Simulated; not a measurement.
An input (plane waves, PAW) for PtS-type ThN that has something wrong with it:

```yaml
crystal:
  lattice:
    - [3.7135029296, 0.0, 0.0]
    - [0.0, 3.7135029296, 0.0]
    - [0.0, 0.0, 5.956425463]
  atoms:
    - { symbol: Th, position: [0.0, 0.5, 0.0] }
    - { symbol: Th, position: [0.5, 0.0, 0.5] }
    - { symbol: "N", position: [0.0, 0.0, 0.25] }
    - { symbol: "N", position: [0.0, 0.0, 0.75] }
basis:
  ecutwfc: 420
  ecutrho_ratio: 4
kpoints:
  mp_grid: { grid: [8, 8, 6] }
hamiltonian:
  xc: pbesol
scf:
  occupations: { method: gaussian, width: 0.05 }
  max_iter: 60
output:
  forces: true
  stres: true
```

Launched as:
```sh
dft run input.yaml --threads 4 --pin off --max-ram 4096MiB --backend cpu --events-out ev --progress --plain --runs-dir out
```

Problem. What is wrong with it?

Solution. A misspelt key. Against the sound input: output.stress: "stress" → "stres" (the cap on iterations is only a precaution).

What the program printed:

```
Error: YAML parse error: error: line 23 column 3: unknown field `stres`, expected one of write_density, write_potential, write_potential_components, volumetric_format, write_bands, fatbands, populations, hubbard, elf, band_densities, bader, dos, optics, efg, charged_corrections, wannier, polarization, topological_invariants, transmission, current_voltage, crpa, pair_interaction, rpa_energy, embedding, core_levels, xc_energy_on_converged_density, boltztrap, local_orbitals, orbitals, eigenstates, states_by_energy, atomic_orbital_hamiltonian, active_space, given_orbital_levels, support_matrices, forces, stress, cutoff_correction, eigenvalues, band_residual_tolerance, publish_guard_bands
  --> <input>:23:3
   |
```

The input was refused before any iteration. It ran for 0.03 s on 4 threads of Arm Neoverse N1, with other jobs on the host, peak memory 0.025 GiB. The run before the change (PBEsol, 420 eV, 8×8×6 mesh) gave:

| run | P (GPa) | gap on the mesh (eV) | cell moment (μB) | largest force component (eV/Å) |
| --- | --- | --- | --- | --- |
| sound | -0.1 | metal | – | 0.000 |

This is a trial structure; measured cells of the compound in the Crystallography Open Database are in space group Fm-3m (rock salt).
